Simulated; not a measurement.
Structure: BaMg3F8 on the sites of the fluorite structure (relaxed group Cmmm), at its r2SCAN minimum. It is orthorhombic, Cmmm (No. 65); conventional cell a = 7.764 Å, b = 11.131 Å, c = 3.399 Å, 12.24 Å³ an atom. Mg has 8 F at 2.06–2.38 Å; F has 2 Mg at 2.12 Å and 2 Ba at 2.57 Å; F has 2 Mg at 2.06 Å; Mg has 6 F at 2.12 Å; F has 3 Mg at 2.12–2.38 Å and 1 Ba at 2.56 Å; Ba has 8 F at 2.56–2.57 Å.

```cif
data_structure
_symmetry_space_group_name_H-M 'Cmmm'
_symmetry_Int_Tables_number 65
_cell_length_a 7.7635
_cell_length_b 11.1306
_cell_length_c 3.3986
_cell_angle_alpha 90.000
_cell_angle_beta 90.000
_cell_angle_gamma 90.000
_cell_volume 293.68
loop_
_atom_site_label
_atom_site_type_symbol
_atom_site_symmetry_multiplicity
_atom_site_Wyckoff_symbol
_atom_site_fract_x
_atom_site_fract_y
_atom_site_fract_z
_atom_site_occupancy
Mg1 Mg 2 a 0.00000 0.00000 0.00000 1
F1 F 4 j 0.50000 0.17362 0.50000 1
F2 F 4 j 0.50000 0.39468 0.50000 1
Mg2 Mg 4 f 0.25000 0.75000 0.50000 1
F3 F 8 p 0.76462 0.86271 0.00000 1
Ba1 Ba 2 b 0.50000 0.00000 0.00000 1
```

The questions ask for values computed with an electronic-structure code on this geometry. Non-magnetic throughout. Whether this structure exists isn't addressed.

Question: What gap does PBE give, and where are the band edges?

Answer: With PBE the valence top lies at Y and the conduction bottom at Γ, 4.79 eV higher; the smallest vertical gap, at Γ, is 4.81 eV.

Question: What does PBE+SOC give for the gap (4×4×8 mesh)?

Answer: PBE+SOC gives an indirect gap of 4.79 eV, from Y to Γ; the least direct gap is 4.81 eV at Γ. The gap differs by 0.00 eV from PBE's.

Question: Estimate the gap with r2SCAN on 4×4×8.

Answer: With r2SCAN the valence top lies at Y and the conduction bottom at Γ, 5.39 eV higher; the smallest vertical gap, at Γ, is 5.42 eV. The gap differs by +0.60 eV from PBE's.

Question: Estimate the gap with HSE06 on 2×2×4.

Answer: With HSE06 the valence top lies at Y and the conduction bottom at Γ, 6.74 eV higher; the smallest vertical gap, at Γ, is 6.77 eV. The gap differs by +1.95 eV from PBE's.

Question: How does the gap change from PBE to PBE0 (2×2×4)?

Answer: PBE0 gives an indirect gap of 7.51 eV, from Y to Γ; the least direct gap is 7.54 eV at Γ. The gap differs by +2.72 eV from PBE's.

Question: What are ε∞ and the Born charges with r2SCAN?

Answer: The electronic dielectric tensor ε∞ is 2.19, 2.24 and 2.19 along x, y and z. Born charges, averaged over directions: Mg +2.12 to +2.18, F -1.18 to -1.08, Ba +2.60 e. The program notes that the ground state's band table doesn't vouch for all the bands that the response reads.

Question: Relaxed again with PBEsol, is the cell stable at the zone centre, and where do its optical modes lie?

Answer: 4 optical levels at Γ are imaginary (115i, 99i, 81i, 40i cm⁻¹, printed negative): the cell isn't a minimum and would distort.

Only the levels marked +SOC include spin-orbit coupling.

The meshes of the hybrids are coarse, so their gaps aren't converged to the digits shown.

Run times: 10 timed runs behind this needed 21 to 75 s of wall time each (median 38 s), on one NVIDIA H100 GPU, with 2 threads of AMD EPYC 7R13 (Zen 3). Among them: r2SCAN relaxation (12 atoms), 21 s; PBE band structure (12 atoms), 23 s; PBEsol relaxation (12 atoms), 31 s; PBE relaxation (12 atoms), 44 s; PBEsol phonon run, 65 s; HSE06 single point (12 atoms), 75 s. This isn't a like-for-like benchmark. The hosts were shared, so the times are rough. The program was a development build.
